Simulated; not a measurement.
# MnN (element-swapped structure): how the settings move a single-point run

Aim: see which settings change the result for MnN (element-swapped structure), by how much, and at what cost.

Computed with an electronic-structure code (reference: DFT PBEsol, plane waves, PAW, scalar-relativistic, collinear spin, unless a step's input says otherwise).

## Step 1: Starting point

It takes space group Fm-3m (No. 225, cubic). The conventional cell has a = 4.246 Å, b = 4.246 Å, c = 4.246 Å, α = 90.00°, β = 90.00°, γ = 90.00°. Mn (site symmetry m-3m) has 6 N at 2.12 Å as nearest neighbours. N (site symmetry m-3m) is surrounded by 6 Mn at 2.12 Å.

Structure file:

```
Mn N
1.0
     4.24559    2.12280    2.12280
     2.12280    4.24559    2.12280
     2.12280    2.12280    4.24559
Mn N
2 2
Direct
  0.00000 0.00000 0.00000
  0.50000 0.50000 0.50000
  0.25000 0.25000 0.25000
  0.75000 0.75000 0.75000
```

## Step 2: Reference

input.yaml

```yaml
crystal:
  lattice:
    - [4.24559245, 2.12279623, 2.12279623]
    - [2.12279623, 4.24559245, 2.12279623]
    - [2.12279623, 2.12279623, 4.24559245]
  atoms:
    - { symbol: Mn, position: [0.0, 0.0, 0.0], spin: 3.0 }
    - { symbol: Mn, position: [0.5, 0.5, 0.5], spin: 3.0 }
    - { symbol: "N", position: [0.25, 0.25, 0.25] }
    - { symbol: "N", position: [0.75, 0.75, 0.75] }
kpoints:
  mp_grid: { grid: [7, 7, 7], shift: [0, 0, 0] }
magnetization:
  spin_polarized: true
scf:
  occupations: { method: gaussian, width: 0.0157 }
hamiltonian:
  pseudopotentials: { kind: paw }
  xc: pbesol
basis:
  ecutwfc: 420
output:
  forces: true
  stress: true
  eigenvalues: true
```

On the command line:

```bash
$ dft run input.yaml --threads 1 --pin off --max-ram 2560MiB --backend cpu --events-out ev --progress --plain --runs-dir out
```

Output, cut to the lines that bear on the results:

```text
Warning: RAYON_NUM_THREADS=1 ignored (pool sized by the plan → 1); use --threads N
[...]
Pseudopotentials: kind: paw
Pseudopotential: Mn, paw, valence charge 15, recommended cutoff 420 eV (normal), Mn.paw
Pseudopotential: N, paw, valence charge 5, recommended cutoff 420 eV (normal), N.paw
Functional definition: PBEsol
[...]
Crystal: 4 atoms, lattice volume = 38.264 Å³
Basis set: ecut = 420 eV, 707 PW (Γ), FFT grids on a1−a3, a2−a3, a3, exchange–correlation on 48×48×72 points (8 copies of the dense FFT grid, shifted against one another)
Bands: 28, of which v1, the nominal top of the filled ones, is band 20 counted from 1 (19 counted from 0)
Symmetry: 24 space group operations
Space group: Fm-3m (ITA 225), of the structure as read, at distance tolerance 3.4e-5 Å
Magnetic group: BNS 225.116 (UNI 1618), of the structure as read, at distance tolerance 3.4e-5 Å
k-points: 44 of 343
[...]
Starting moments: Σ|m| = 6 μB on 2 of 4 sites
[...]
SCF iter   1: F=—  HF=-8494.578307 eV  |F-HF|=—  |Δ(HF+E_count)|=         —  Δρ=6.89e-2 (↑6.89e-2 ↓5.40e-2)  dr2=3.46e-1  dr2_m=1.15e0  M=6.717 μB ∫|m|=6.734 μB  β_m=0.30  ethr=8.63e-4  ⟨swp⟩=1.0  Hψ=11333  notcnv=0
[...]
spin=Collinear: Kerker preconditioning applied to the charge; magnetization (m = ρ↑ − ρ↓) channel mixes plain (no charge-response kernel on spin).
[...]
SCF iter  10: F=-8495.336216 eV  HF=-8495.336216 eV  |F-HF|=1.66e-9  |Δ(HF+E_count)|=   1.08e-9  Δρ=1.44e-6 (↑9.14e-7 ↓1.44e-6)  dr2=1.98e-9  dr2_m=3.17e-11  M=6.682 μB ∫|m|=6.698 μB  ethr=5.27e-11  ⟨swp⟩=3.7  Hψ=7961  notcnv=0
[...]
SCF converged after 10 iterations
Magnetization: 6.6822 μB (23.3411 up, 16.6589 down)
Absolute magnetization: 6.6978 μB (∫|ρ↑−ρ↓|, with the PAW one-centre terms)
Spin contamination: 0.0953 ħ² per cell (⟨S²⟩ above its minimum at these occupations)
Per-site moments (μB) at R_I (Å): [(2.9702636047148006, 0.8756534417812499), (2.9702636047148, 0.8756534417812499), (0.04410916312914833, 0.8756534417812499), (0.04410916312914846, 0.8756534417812499)]
Free energy (F): -8495.336216 eV
[...]
E sigma→0 (E₀):  -8495.336100 eV
Entropy (-TS):   -0.000232 eV (-0.058 meV/atom)
Fermi energy:    15.371685 eV
[...]
--- Forces (eV/Å), atoms counted from 1 ---
  atom   1  Mn    -0.00000000     0.00000000    -0.00000000
  atom   2  Mn    -0.00000000    -0.00000000    -0.00000000
  atom   3  N      0.00000000     0.00000000     0.00000000
  atom   4  N      0.00000000     0.00000000     0.00000000
[...]
--- Stress (GPa, compression-positive) ---
      -22.085400       0.110742       0.110742
        0.110742     -22.085400       0.110742
        0.110742       0.110742     -22.085400
  P = ⅓ Tr σ = -22.0854 GPa (-220.854 kbar)
--- Band table (eV; the first three rows and the last of 88) ---
[...]
```

It took 4.2 s on 1 thread of Intel Xeon 6975P-C (Granite Rapids), shared host; peak memory 0.5 GiB.

## Step 3: Variant: mp_grid.shift [0.5, 0.5, 0.5], ecutrho_ratio 12

Changes to input.yaml since step 2:

```diff
@@ -11,3 +11,3 @@
 kpoints:
-  mp_grid: { grid: [7, 7, 7], shift: [0, 0, 0] }
+  mp_grid: { grid: [7, 7, 7], shift: [0.5, 0.5, 0.5] }
 magnetization:
@@ -21,2 +21,3 @@
   ecutwfc: 420
+  ecutrho_ratio: 12
 output:
@@ -25 +26,5 @@
   eigenvalues: true
+  write_density: true
+  write_potential: true
+  elf: true
+  volumetric_format: npy
```

On the command line:

```bash
$ dft run input.yaml --threads 1 --pin off --max-ram 2560MiB --backend cpu --events-out ev --progress --plain --runs-dir out
```

Output, cut to the lines that bear on the results:

```text
Warning: RAYON_NUM_THREADS=1 ignored (pool sized by the plan → 1); use --threads N
[...]
Pseudopotentials: kind: paw
Pseudopotential: Mn, paw, valence charge 15, recommended cutoff 420 eV (normal), Mn.paw
Pseudopotential: N, paw, valence charge 5, recommended cutoff 420 eV (normal), N.paw
Functional definition: PBEsol
[...]
Crystal: 4 atoms, lattice volume = 38.264 Å³
Basis set: ecut = 420 eV, 707 PW (Γ), FFT grids on a1−a2, a2, −a2+a3, exchange–correlation on 72×128×72 points (8 copies of the dense FFT grid, shifted against one another)
Bands: 28, of which v1, the nominal top of the filled ones, is band 20 counted from 1 (19 counted from 0)
Symmetry: 24 space group operations
Space group: Fm-3m (ITA 225), of the structure as read, at distance tolerance 3.4e-5 Å
Magnetic group: BNS 225.116 (UNI 1618), of the structure as read, at distance tolerance 3.4e-5 Å
k-points: 44 of 343
[...]
Absolute magnetization: 6.7814 μB (∫|ρ↑−ρ↓|, with the PAW one-centre terms)
Spin contamination: 0.0989 ħ² per cell (⟨S²⟩ above its minimum at these occupations)
Per-site moments (μB) at R_I (Å): [(3.007023691802701, 0.8756534417812499), (3.0070236918027007, 0.8756534417812499), (0.04158849189723355, 0.8756534417812499), (0.041588491897233425, 0.8756534417812499)]
Free energy (F): -8495.328480 eV
[...]
E sigma→0 (E₀):  -8495.328364 eV
Entropy (-TS):   -0.000231 eV (-0.058 meV/atom)
Fermi energy:    15.373107 eV
[...]
--- Forces (eV/Å), atoms counted from 1 ---
  atom   1  Mn     0.00000000    -0.00000000     0.00000000
  atom   2  Mn    -0.00000000    -0.00000000     0.00000000
  atom   3  N     -0.00000000     0.00000000    -0.00000000
  atom   4  N      0.00000000     0.00000000     0.00000000
[...]
--- Stress (GPa, compression-positive) ---
      -20.905766       0.008186       0.008186
        0.008186     -20.905766       0.008186
        0.008186       0.008186     -20.905766
  P = ⅓ Tr σ = -20.9058 GPa (-209.058 kbar)
--- Band table (eV; the first three rows and the last of 88) ---
[...]
```

Run time: 6 s. Hardware: 1 thread of Intel Xeon 6975P-C (Granite Rapids), shared host; peak memory 0.57 GiB.

Changing the k-point mesh and numerical grids moves the energy by +1.9 meV/atom, and the pressure goes from -22.1 to -20.9 GPa and the absolute moment goes from 6.70 to 6.78 μB. Of the settings changed, the mesh is the one that moves energies this far.

## Step 4: Changing settings: mp_grid.shift [0.5, 0.5, 0.5], preconditioner ldos

Changes to input.yaml since step 2:

```diff
@@ -11,3 +11,3 @@
 kpoints:
-  mp_grid: { grid: [7, 7, 7], shift: [0, 0, 0] }
+  mp_grid: { grid: [7, 7, 7], shift: [0.5, 0.5, 0.5] }
 magnetization:
@@ -16,2 +16,3 @@
   occupations: { method: gaussian, width: 0.0157 }
+  mixing: { preconditioner: ldos }
 hamiltonian:
```

On the command line:

```bash
$ dft run input.yaml --threads 1 --pin off --max-ram 2560MiB --backend cpu --events-out ev --progress --plain --runs-dir out
```

Output, cut to the lines that bear on the results:

```text
Warning: RAYON_NUM_THREADS=1 ignored (pool sized by the plan → 1); use --threads N
[...]
Pseudopotentials: kind: paw
Pseudopotential: Mn, paw, valence charge 15, recommended cutoff 420 eV (normal), Mn.paw
Pseudopotential: N, paw, valence charge 5, recommended cutoff 420 eV (normal), N.paw
Functional definition: PBEsol
[...]
Crystal: 4 atoms, lattice volume = 38.264 Å³
Basis set: ecut = 420 eV, 707 PW (Γ), FFT grids on a1−a3, a2−a3, a3, exchange–correlation on 48×48×72 points (8 copies of the dense FFT grid, shifted against one another)
Bands: 28, of which v1, the nominal top of the filled ones, is band 20 counted from 1 (19 counted from 0)
Symmetry: 24 space group operations
Space group: Fm-3m (ITA 225), of the structure as read, at distance tolerance 3.4e-5 Å
Magnetic group: BNS 225.116 (UNI 1618), of the structure as read, at distance tolerance 3.4e-5 Å
k-points: 44 of 343
[...]
Absolute magnetization: 6.7815 μB (∫|ρ↑−ρ↓|, with the PAW one-centre terms)
Spin contamination: 0.0989 ħ² per cell (⟨S²⟩ above its minimum at these occupations)
Per-site moments (μB) at R_I (Å): [(3.0070269341123517, 0.8756534417812499), (3.0070269341123517, 0.8756534417812499), (0.04158863939072187, 0.8756534417812499), (0.04158863939072175, 0.8756534417812499)]
Free energy (F): -8495.328482 eV
[...]
E sigma→0 (E₀):  -8495.328366 eV
Entropy (-TS):   -0.000231 eV (-0.058 meV/atom)
Fermi energy:    15.373094 eV
[...]
--- Forces (eV/Å), atoms counted from 1 ---
  atom   1  Mn    -0.00000000    -0.00000000    -0.00000000
  atom   2  Mn    -0.00000000    -0.00000000    -0.00000000
  atom   3  N      0.00000000     0.00000000     0.00000000
  atom   4  N      0.00000000     0.00000000     0.00000000
[...]
--- Stress (GPa, compression-positive) ---
      -20.905665       0.008193       0.008193
        0.008193     -20.905665       0.008193
        0.008193       0.008193     -20.905665
  P = ⅓ Tr σ = -20.9057 GPa (-209.057 kbar)
--- Band table (eV; the first three rows and the last of 88) ---
[...]
```

Run time: 3.7 s. Hardware: 1 thread of Intel Xeon 6975P-C (Granite Rapids), shared host; peak memory 0.51 GiB.

Changing the k-point mesh and mixing moves the energy by +1.9 meV/atom, and the pressure goes from -22.1 to -20.9 GPa and the absolute moment goes from 6.70 to 6.78 μB. Sampling errors of the energy have no fixed sign. Of the settings changed, the mesh is the one that moves energies this far.

## Step 5: Changing settings: starting moments, mixing.algorithm broyden, mixing.beta 0.3, mixing.ndim 8

input.yaml

```yaml
crystal:
  lattice:
    - [4.24559245, 2.12279623, 2.12279623]
    - [2.12279623, 4.24559245, 2.12279623]
    - [2.12279623, 2.12279623, 4.24559245]
  atoms:
    - { symbol: Mn, position: [0.0, 0.0, 0.0], spin: -4.0 }
    - { symbol: Mn, position: [0.5, 0.5, 0.5], spin: -0.5 }
    - { symbol: "N", position: [0.25, 0.25, 0.25], spin: -4.0 }
    - { symbol: "N", position: [0.75, 0.75, 0.75], spin: -2.0 }
kpoints:
  mp_grid: { grid: [7, 7, 7], shift: [0, 0, 0] }
magnetization:
  spin_polarized: true
scf:
  occupations: { method: gaussian, width: 0.0157 }
  mixing: { algorithm: broyden, beta: 0.3, ndim: 8 }
hamiltonian:
  pseudopotentials: { kind: paw }
  xc: pbesol
basis:
  ecutwfc: 420
output:
  forces: true
  stress: true
  eigenvalues: true
  write_density: true
  write_potential: true
  elf: true
  volumetric_format: npy
```

On the command line:

```bash
$ dft run input.yaml --threads 1 --pin off --max-ram 2560MiB --backend cpu --events-out ev --progress --plain --runs-dir out
```

Output, cut to the lines that bear on the results:

```text
Warning: where an SCF of this run starts from atoms to list the orders of its open shells, N (site 2, from 0) starts with -3.00 μB on its 2p shell, in the place of the -4.00 μB that the deck gives it: its open shells can hold no more by Hund's first rule. To start from spheres of the [...]
Warning: RAYON_NUM_THREADS=1 ignored (pool sized by the plan → 1); use --threads N
[...]
Pseudopotentials: kind: paw
Pseudopotential: Mn, paw, valence charge 15, recommended cutoff 420 eV (normal), Mn.paw
Pseudopotential: N, paw, valence charge 5, recommended cutoff 420 eV (normal), N.paw
Functional definition: PBEsol
[...]
Crystal: 4 atoms, lattice volume = 38.264 Å³
Basis set: ecut = 420 eV, 707 PW (Γ), FFT grids on a1−a2, a2, −a2+a3, exchange–correlation on 48×72×48 points (8 copies of the dense FFT grid, shifted against one another)
Bands: 31, of which v1, the nominal top of the filled ones, is band 20 counted from 1 (19 counted from 0)
Symmetry: 6 space group operations
[...]
SCF converged after 24 iterations
Magnetization: -6.6822 μB (16.6589 up, 23.3411 down)
Absolute magnetization: 6.6978 μB (∫|ρ↑−ρ↓|, with the PAW one-centre terms)
Spin contamination: 0.0953 ħ² per cell (⟨S²⟩ above its minimum at these occupations)
Per-site moments (μB) at R_I (Å): [(-2.970258587268616, 0.8756534417812499), (-2.970261656405672, 0.8756534417812499), (-0.044112262235639785, 0.8756534417812499), (-0.04411018583077488, 0.8756534417812499)]
Free energy (F): -8495.336216 eV
[...]
E sigma→0 (E₀):  -8495.336099 eV
Entropy (-TS):   -0.000232 eV (-0.058 meV/atom)
Fermi energy:    15.371724 eV
[...]
--- Forces (eV/Å), atoms counted from 1 ---
  atom   1  Mn     0.00000321     0.00000321     0.00000321
  atom   2  Mn    -0.00000323    -0.00000323    -0.00000323
  atom   3  N     -0.00002498    -0.00002498    -0.00002498
  atom   4  N      0.00002499     0.00002499     0.00002499
[...]
--- Stress (GPa, compression-positive) ---
      -22.086753       0.110738       0.110738
        0.110738     -22.086753       0.110738
        0.110738       0.110738     -22.086753
  P = ⅓ Tr σ = -22.0868 GPa (-220.868 kbar)
--- Band table (eV; the first three rows and the last of 88) ---
[...]
```

Wall time 17 s (1 thread of Intel Xeon 6975P-C (Granite Rapids), shared host); peak memory 0.56 GiB.

The changed input (spin start and mixing) leaves the energy the same to the digits printed.

## Step 6: Variant: ecutrho_ratio 8

Changes to input.yaml since step 2:

```diff
@@ -21,2 +21,3 @@
   ecutwfc: 420
+  ecutrho_ratio: 8
 output:
```

On the command line:

```bash
$ dft run input.yaml --threads 1 --pin off --max-ram 2560MiB --backend cpu --events-out ev --progress --plain --runs-dir out
```

Output, cut to the lines that bear on the results:

```text
Warning: RAYON_NUM_THREADS=1 ignored (pool sized by the plan → 1); use --threads N
[...]
Pseudopotentials: kind: paw
Pseudopotential: Mn, paw, valence charge 15, recommended cutoff 420 eV (normal), Mn.paw
Pseudopotential: N, paw, valence charge 5, recommended cutoff 420 eV (normal), N.paw
Functional definition: PBEsol
[...]
Crystal: 4 atoms, lattice volume = 38.264 Å³
Basis set: ecut = 420 eV, 707 PW (Γ), FFT grids on a1−a3, a2−a3, a3, exchange–correlation on 60×60×100 points (8 copies of the dense FFT grid, shifted against one another)
Bands: 28, of which v1, the nominal top of the filled ones, is band 20 counted from 1 (19 counted from 0)
Symmetry: 24 space group operations
Space group: Fm-3m (ITA 225), of the structure as read, at distance tolerance 3.4e-5 Å
Magnetic group: BNS 225.116 (UNI 1618), of the structure as read, at distance tolerance 3.4e-5 Å
k-points: 44 of 343
[...]
Absolute magnetization: 6.6980 μB (∫|ρ↑−ρ↓|, with the PAW one-centre terms)
Spin contamination: 0.0953 ħ² per cell (⟨S²⟩ above its minimum at these occupations)
Per-site moments (μB) at R_I (Å): [(2.970262219885034, 0.8756534417812499), (2.970262219885034, 0.8756534417812499), (0.044108828192119545, 0.8756534417812499), (0.04410882819211928, 0.8756534417812499)]
Free energy (F): -8495.336215 eV
[...]
E sigma→0 (E₀):  -8495.336099 eV
Entropy (-TS):   -0.000232 eV (-0.058 meV/atom)
Fermi energy:    15.371686 eV
[...]
--- Forces (eV/Å), atoms counted from 1 ---
  atom   1  Mn    -0.00000000    -0.00000000     0.00000000
  atom   2  Mn    -0.00000000    -0.00000000     0.00000000
  atom   3  N      0.00000000     0.00000000     0.00000000
  atom   4  N      0.00000000     0.00000000     0.00000000
[...]
--- Stress (GPa, compression-positive) ---
      -22.085351       0.110742       0.110742
        0.110742     -22.085351       0.110742
        0.110742       0.110742     -22.085351
  P = ⅓ Tr σ = -22.0854 GPa (-220.854 kbar)
--- Band table (eV; the first three rows and the last of 88) ---
[...]
```

It took 5.7 s on 1 thread of Intel Xeon 6975P-C (Granite Rapids), shared host; peak memory 0.53 GiB.

Changing the numerical grids leaves the energy as it was (0.0 meV/atom).

## Step 7: All runs together

```
                                                                          run     ending  energy change  pressure (GPa)  abs. moment (μB)  force (eV/Å)  cycles   time
                                                                    reference  converged              0           -22.1              6.70          0.00      10  4.2 s
                           1: mp_grid.shift [0.5, 0.5, 0.5], ecutrho_ratio 12  converged  +1.9 meV/atom           -20.9              6.78          0.00      10    6 s
                        2: mp_grid.shift [0.5, 0.5, 0.5], preconditioner ldos  converged  +1.9 meV/atom           -20.9              6.78          0.00       9  3.7 s
3: starting moments, mixing.algorithm broyden, mixing.beta 0.3, mixing.ndim 8  converged   0.0 meV/atom           -22.1              6.70          0.00      24   17 s
                                                           4: ecutrho_ratio 8  converged   0.0 meV/atom           -22.1              6.70          0.00      10  5.7 s
```

Times don't compare one to one where runs were asked for different outputs or read a saved state (see the inputs); cycles may leave out searches for a lower state.

Residual by cycle in the longest SCF loop of each run; runs are numbered as in the table. The quantity is the density residual dr2, in eV.

```
cycle  reference    run 1    run 2    run 3    run 4
    1      0.346    0.348    0.348     1.87    0.346
    3     0.0153   0.0203   0.0149   0.0529   0.0154
    5    0.00111  0.00153   2.9e-5    0.644  0.00112
    7     9.2e-6   1.1e-5   7.5e-8  0.00442   9.1e-6
    9     2.1e-8   1.7e-8  9.8e-11   4.6e-4   2.1e-8
   11          -        -        -   6.5e-6        -
   14          -        -        -     2.92        -
   16          -        -        -  0.00819        -
   18          -        -        -   2.8e-4        -
   20          -        -        -   9.3e-7        -
   22          -        -        -   3.4e-8        -
   24          -        -        -   2.7e-8        -
```

What this shows: The pressure spans -22.1 to -20.9 GPa over the reference and the converged variants. The structure is not at rest: the sound run finds -22 GPa, so these are no properties of the relaxed crystal. 

The reference is no final answer either: its magnetic state comes from one start and may not be the lowest; the structure is made up and not relaxed.
